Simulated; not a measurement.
# Thickness series of a Al/LiH/Al junction, part 3 of 6

How fast does the current through Al/LiH/Al fall with each added layer? Both electrodes are Al fcc(111); the barrier is LiH rock salt(111) (Li and H faces). In the first transport cell, after relaxation, the nearest pair of electrode and barrier is Al–Li at 2.77 Å, along the normal, at the lower face and Al–H at 2.44 Å, at a slant, too long for a bond, at the upper one. A gap without bonds adds to the barrier. All share a net of side 2.835 Å, which strains the lower electrode by -0.8 % and the barrier by +0.0 %, against typed lattice constants near PBE's. The first steps treat the bulk electrodes alone.

PBE DFT, plane waves, PAW files (the session's first sound run).

So far. Step 3 (Relaxation): The largest force component on a free atom ends at 0.018 eV/Å. At one or more of this run's solves the program warned of density in the dipole ramp over its bound, where dipole, forces and levels can be off.

### Step 4. Transmission over a wide range of energy

This step: PBE DFT, plane waves, PAW files; ballistic transmission by layer matching between semi-infinite leads.

System of this step: Al/LiH/Al. The cell holds 24 atoms: 16 Al, 4 Li and 4 H. Its edges and angles: a = 2.835 Å, b = 2.835 Å, c = 59.327 Å, α = 90.0°, β = 90.0°, γ = 120.0°. Regions: left electrode, 8 atoms (8 Al); barrier, 8 atoms (4 Li and 4 H); right electrode, 8 atoms (8 Al). Vacuum lies along c.

The relaxed core is set between ideal electrode layers (this cell holds 8 atomic planes between the electrodes; where that differs from the relaxed slab, whole periods were copied in or cut out without a new relaxation), which the solver continues as semi-infinite leads. A wide energy window on a coarse mesh (18×18) shows where the Fermi level lies against the barrier's bands; the projected density of states shows how far the metals' states reach in.

Input file input.yaml:

```yaml
crystal:
  lattice:
    - [2.835, 0.0, 0.0]
    - [-1.4175, 2.4551820197, 0.0]
    - [0.0, 0.0, 59.3265664027]
  atoms:
    - { symbol: Al, position: [0.66666667, 0.33333333, 0.1179909849] }
    - { symbol: Al, position: [0.0, 0.0, 0.1573692383] }
    - { symbol: Al, position: [0.33333333, 0.66666667, 0.1967474917] }
    - { symbol: Al, position: [0.66666667, 0.33333333, 0.2361257451] }
    - { symbol: Al, position: [0.0, 0.0, 0.2755039986] }
    - { symbol: Al, position: [0.33333333, 0.66666667, 0.314882252] }
    - { symbol: Al, position: [0.66666667, 0.33333333, 0.3542605054] }
    - { symbol: Al, position: [0.0, 0.0, 0.3941741056] }
    - { symbol: Li, position: [0.0, 0.0, 0.4408413043] }
    - { symbol: H, position: [0.33333333, 0.66666667, 0.4576502617] }
    - { symbol: Li, position: [0.66666667, 0.33333333, 0.4800440083] }
    - { symbol: H, position: [0.0, 0.0, 0.4970837473] }
    - { symbol: Li, position: [0.33333333, 0.66666667, 0.5191322621] }
    - { symbol: H, position: [0.66666667, 0.33333333, 0.5361615742] }
    - { symbol: Li, position: [0.0, 0.0, 0.5582544698] }
    - { symbol: H, position: [0.33333333, 0.66666667, 0.5750618647] }
    - { symbol: Al, position: [0.66666667, 0.33333333, 0.6055065379] }
    - { symbol: Al, position: [0.0, 0.0, 0.6457394946] }
    - { symbol: Al, position: [0.33333333, 0.66666667, 0.685117748] }
    - { symbol: Al, position: [0.66666667, 0.33333333, 0.7244960014] }
    - { symbol: Al, position: [0.0, 0.0, 0.7638742549] }
    - { symbol: Al, position: [0.33333333, 0.66666667, 0.8032525083] }
    - { symbol: Al, position: [0.66666667, 0.33333333, 0.8426307617] }
    - { symbol: Al, position: [0.0, 0.0, 0.8820090151] }
kpoints:
  mp_grid: { grid: [12, 12, 1] }
scf:
  occupations: { method: fermi_dirac, width: 0.1 }
  max_iter: 150
hamiltonian:
  xc: pbe
output:
  transmission:
    kmesh: [18, 18]
    e_range: [-4, 2]
    de: 0.1
    leads: [[3, 4], [20, 21]]
  dos: { projected: true, e_range: [-6, 5], de: 0.05 }
  write_potential: true
  write_density: true
  volumetric_format: npy
  elf: true
```

Launch:

```sh
$ dft run input.yaml --threads 4 --pin off --max-ram 12288MiB --backend cpu --events-out ev --progress --plain --runs-dir out
```

Numbers of over 12 decimals in the logs are rounded to 6 here.

Output:

```text
[...]
Crystal: 24 atoms, lattice volume = 412.939 Å³
Basis set: ecut = 420 eV, 8143 PW (Γ)
Bands: 56, of which v1, the nominal top of the filled ones, is band 32 counted from 1 (31 counted from 0)
Symmetry: 6 space group operations
[...]
k-points: 19 of 144 (time reversal used)
[...]
SCF iter   1: F=—  HF=-9483.702897 eV  |F-HF|=—  |Δ(HF+E_count)|=         —  Δρ=2.29e-3  dr2=1.09e0  ethr=1.77e-3  ⟨swp⟩=13.3  Hψ=7508  notcnv=0  defer=63
[...]
SCF iter   7: F=-9483.679033 eV  HF=-9483.679033 eV  |F-HF|=3.26e-8  |Δ(HF+E_count)|=   9.07e-9  Δρ=1.56e-6  dr2=4.96e-8  ethr=1.56e-10  ⟨swp⟩=32.1  Hψ=6219  notcnv=0
the search or the solves at the SCF's close seem to have found levels that the self-consistency loop had missed (the run counts 1). By its estimate they hold under 1e-12 electrons; where the run keeps them, the occupations were computed again with them
SCF 1 converged in 7 iterations: F = -9483.679033 eV  dr2 = 4.96e-8
[...]
transmission: 156 of 1554 steps passed
transmission: 316 of 1554 steps passed
[...]
transmission: 1554 of 1554 steps passed
WARN: The output density's exchange-correlation potential varies sharply where the density is thin. Do not read a vacuum level from v_tot or v_xc, or from such a field of the output density. On a cell that repeats whose density bears no net charge and no dipole along the vacuum's axis use v_es (v_loc + v_h of the components); under efield.dipole_correction with no amplitude use v_es + v_field, which holds any externa [...]
SCF converged after 7 iterations
Free energy (F): -9483.679033 eV
[...]
Internal energy: -9483.460521 eV  (E = F + TS)
E sigma→0 (E₀):  -9483.569777 eV
Entropy (-TS):   -0.218512 eV (-9.105 meV/atom)
Fermi energy:    4.724885 eV
[...]
--- Band table (eV; the first three rows and the last of 19) ---
  k-point 0: bands = [... 28 lower, 3.5941, 4.6081, 5.1188, 6.2694, 6.6081, 7.7027, 7.8917, 8.5895, ... 20 higher]
  k-point 1: bands = [... 28 lower, 3.7485, 4.7545, 5.2659, 6.4089, 6.7447, 7.8240, 8.0312, 8.7070, ... 20 higher]
  k-point 2: bands = [... 28 lower, 4.2052, 5.1827, 5.6944, 6.8037, 7.1281, 8.1330, 8.4078, 9.0045, ... 20 higher]
  k-point 18: bands = [... 28 lower, 2.8431, 2.8502, 2.9425, 3.0434, 3.3769, 3.3917, 3.4050, 3.4090, ... 20 higher]
--- Transmission ---
  basis      : 61 plane waves across, 42 finite elements along
  points     : 37, standing for a mesh of 18 x 18
  energies   : 61 from -4.000000 to 2.000000 eV about the Fermi level, 0.100000 eV apart; the leads are filled to 0.000000 eV, and channels, transmission and decay are at 0.000000 eV
  crystal 0  : Al1, at the sites [3, 4], period 2.3362 Å, over 16.35 Å; its Hamiltonian steps by up to 14.7 meV
    offset         : up to 0.0000 Å between an atom of the period and one for which it stands
    channels       : 1.336420e0 a spin
    conductance    : none, the energies end too early or step too widely for 300 K: set another output.transmission.e_range or a lower de, or, where they end at an eighth of basis.ecutwfc, a higher one
    slowest decay  : 0.1086 /Å at (0.3333, 0.3333)
[...]
channels       : 1.336420e0 a spin
[...]
slowest decay  : 0.1097 /Å at (0.3333, 0.3333)
  junction   : crystal 0 to crystal 1, 14.48 to 43.45 Å
    transmission   : 3.847286e-3 a spin
[...]
```

Wall time 56 s (4 threads of Arm Neoverse V2, shared host); peak memory 1 GiB.

The column dr2 measures how far the density is from self-consistency, as an energy; F and HF (Harris–Foulkes) agree once it is small.

Numbers from this step:

```
free energy                                         : -9483.6790 eV
Fermi energy                                        : 4.725 eV
level to which the leads are filled                 : 0 eV from the Fermi level
transmission at the Fermi level (a spin, zone mean) : 0.003847
channels of the lower lead                          : 1.336
channels of the upper lead                          : 1.336
potential step in the lower lead                    : 14.7 meV
potential step in the upper lead                    : 11.7 meV
```

One spin. Transmission, zone mean against energy, zero at the Fermi level:

```
energy (eV)  transmission, zone mean
      -4.00                    0.125
      -3.80                    0.116
      -3.70                    0.101
      -3.50                   0.0820
      -3.40                   0.0646
      -3.20                   0.0605
      -3.00                   0.0685
      -2.90                   0.0710
      -2.70                   0.0230
      -2.50                  0.00870
      -2.40                  0.00642
      -2.20                  0.00413
      -2.10                  0.00336
      -1.90                  0.00242
      -1.70                  0.00211
      -1.60                  0.00212
      -1.40                  0.00200
      -1.20                  0.00211
      -1.10                  0.00213
      -0.90                  0.00230
      -0.80                  0.00233
      -0.60                  0.00242
      -0.40                  0.00261
      -0.30                  0.00289
      -0.10                  0.00352
       0.00                  0.00385
       0.10                  0.00437
       0.20                  0.00513
       0.40                  0.00722
       0.50                  0.00872
       0.70                   0.0149
       0.90                   0.0298
       1.00                   0.0579
       1.20                   0.0886
       1.40                   0.0981
       1.50                    0.103
       1.70                    0.123
       1.80                    0.146
       2.00                    0.166
```

One spin. Open channels, zone mean against energy, zero at the Fermi level:

```
energy (eV)  lower lead  upper lead
      -4.00        1.06        1.06
      -3.80        1.06        1.06
      -3.70        1.02        1.02
      -3.50        1.10        1.10
      -3.40        1.15        1.15
      -3.20        1.15        1.15
      -3.00        1.19        1.15
      -2.90        1.20        1.23
      -2.70        1.18        1.22
      -2.50        1.20        1.20
      -2.40        1.16        1.16
      -2.20        1.16        1.16
      -2.10        1.14        1.14
      -1.90        1.05        1.05
      -1.70        1.09        1.05
      -1.60        1.12        1.12
      -1.40        1.21        1.21
      -1.20        1.19        1.19
      -1.10        1.21        1.21
      -0.90        1.23        1.23
      -0.80        1.21        1.24
      -0.60        1.28        1.28
      -0.40        1.26        1.24
      -0.30        1.23        1.26
      -0.10        1.24        1.24
       0.00        1.34        1.34
       0.10        1.37        1.37
       0.20        1.34        1.34
       0.40        1.45        1.45
       0.50        1.48        1.45
       0.70        1.48        1.48
       0.90        1.48        1.48
       1.00        1.52        1.52
       1.20        1.54        1.54
       1.40        1.50        1.50
       1.50        1.56        1.56
       1.70        1.67        1.67
       1.80        1.65        1.65
       2.00        1.67        1.67
```

Transmission over k1 and k2. At 0.0000 eV from the Fermi level.

Ten even steps from '_' (0.00 × 1e-2) to '@' (1.17 × 1e-2):
```
##----::......::----##==..______..==
----==------------==----..________..
__::--==============--::____________
__..--================--..__________
__..--==================--..________
__..--====================--..__....
--::--======================--::--==
##----========================----##
@@--==============================--
####----========================----
--==--::--======================--::
__....__..--====================--..
__________..--==================--..
____________..--================--..
______________::--==============--::
--..________..----==------------==--
##==..______..==##----::......::----
@@##--________--##@@##--________--##
```
Columns: k1 (b1) from -0.5 to 0.444; rows upwards: k2 (b2) from -0.5 to 0.444.

Open channels of the lower lead over k1 and k2. At 0.0000 eV from the Fermi level.

Ten even steps from '_' (0.00) to '@' (3.00):
```
**--****------****--********--******
********--------**********@@----@@**
--****--------------****--**--__--**
------------------------------------
------------------------------**@@**
--------------------------------****
****--------------------------******
******------------------------******
**--**--------------------------**--
********------------------------****
********--------------------------**
--****------------------------------
--**@@**----------------------------
------------------------------------
--**--__--**--****--------------****
****@@----@@**********--------******
********--********--****------****--
******--------**********--------****
```
Columns: k1 (b1) from -0.5 to 0.444; rows upwards: k2 (b2) from -0.5 to 0.444.

Projected DOS an atom over height of the atomic layer and energy from the Fermi level. Layers: Al Al Al Al Al Al Al Al Li H Li H Li H Li H Al Al Al Al Al Al Al Al; projections on atoms miss part of the total, and the computed bands can run out at the top of the range; a column is the mean of 2 neighbouring layers, the last of those left over.

Ten even steps from '_' (0.004 states/eV) to '@' (0.519 states/eV), each cell a mean:
```
========......__--------
++++++++........++++++++
**++++++........********
##****##..--::..####**##
%%######..--....%%####%%
@@####@@::..__..@@####@@
%%######..______@@####%%
@@%%%%%%::______########
##****##..____..@@####%%
%%****%%________##****##
%%****%%______..%%####%%
%%####@@______..######%%
******##______..**####**
********______..++++****
##****##____....******##
########__::==::########
********..==++::++******
******##--====::++++****
++++++**++====--++++++**
**********++==--******++
++++++**++==--::**++++++
++++++++==--::::**++++++
```
Columns: height of the atomic layer (Å) from 8.17 to 51.2 (not evenly spaced); rows upwards: energy from the Fermi level (eV) from -6 to 5.

Electrostatic potential energy in the ca plane at fractional y = 0.000, with atoms of Al and Li and H within 0.2 Å of it. With pseudopotentials it is smooth inside the atoms' cores, unlike the true potential.

Ten even steps from '0' (-14 eV) to '9' (7 eV), each cell a mean:
```
79999831799999840017999999996125216999999999
89998988999999974368999877898410048887789987
99888899988899998899998644688754578864468874
99877889987789999999997422589988899742257863
99887899987889999999998523589876789852358863
89988899998899987689998756788631268875678986
89999965899999861038999888997212127988899998
79999800599999830017999999996136406999999999
```
Columns run along c (16.0 Å, from fractional 0.46 to 0.73 of the cell; values clipped at the 3rd and 97th percentile), rows up along a (2.8 Å). Atoms in or near the plane, at fractional coordinates: H at (0.50, 0.00), Li at (0.56, 0.00), Al at (0.65, 0.00).

Valence density in the ca plane at fractional y = 0.000, with atoms of Al and Li and H within 0.2 Å of it. It is the smooth field of the valence electrons, not physical close to the nuclei.

Ten steps, logarithmic in the rise over the least value, from '0' (0.0 e/Å³) to '9' (7.2 e/Å³), each cell a mean:
```
22111122222210122103884000013454200000278610
22211222222221221100331100002332100000023211
22222222222222221000001111001111000111000111
22222222222222211000001221000000001122100122
22222222222222211000001211000010001121100112
22222222222222221100111110001221100111011111
22111222222211122102673000012443100000157400
22111122222200022114996000013564200000389710
```
Columns run along c (16.0 Å, from fractional 0.31 to 0.58 of the cell), rows up along a (2.8 Å). Atoms in or near the plane, at fractional coordinates: Al at (0.39, 0.00), Li at (0.44, 0.00), H at (0.50, 0.00), Li at (0.56, 0.00).

ELF in the ca plane at fractional y = 0.000, with atoms of Al and Li and H within 0.2 Å of it. It is the smooth field of the valence electrons, not physical close to the nuclei.

Ten even steps from '0' (0.23 × 1e-1) to '9' (9.98 × 1e-1), each cell a mean:
```
54322355555301047621892000159999820010079400
65433456555532367620110221027999500232001012
55555555554556665430014773001564100476200255
45656654444456654321138984000011000488412587
55555555544556655421026884000232000488411476
65444566555544566520001452014887300354100133
65323456555410157620450011149999710111045101
54222355556303147712994000169999930000199600
```
Columns run along c (16.0 Å, from fractional 0.31 to 0.58 of the cell), rows up along a (2.8 Å). Atoms in or near the plane, at fractional coordinates: Al at (0.39, 0.00), Li at (0.44, 0.00), H at (0.50, 0.00), Li at (0.56, 0.00).

At the Fermi level the transmission is 0.0038, as a zone mean for one spin on this coarse mesh. At the Fermi level the layers of this cell's barrier hold from 0.0031 to 0.11 states an eV and atom. In the worse lead the potential repeats within 15 meV, which the program lets pass.

(Continued in part 4 of 6.)

[Logs are printed without paths, hosts, clocks, repeated set-up lines and the standing remarks that a program may print on its own settings, such as how far it seeks lower states.]

[Hosts, paths, dates, database ids (printed as entryN), source tags and the programs' standing remarks are cut or masked in the printed files.]
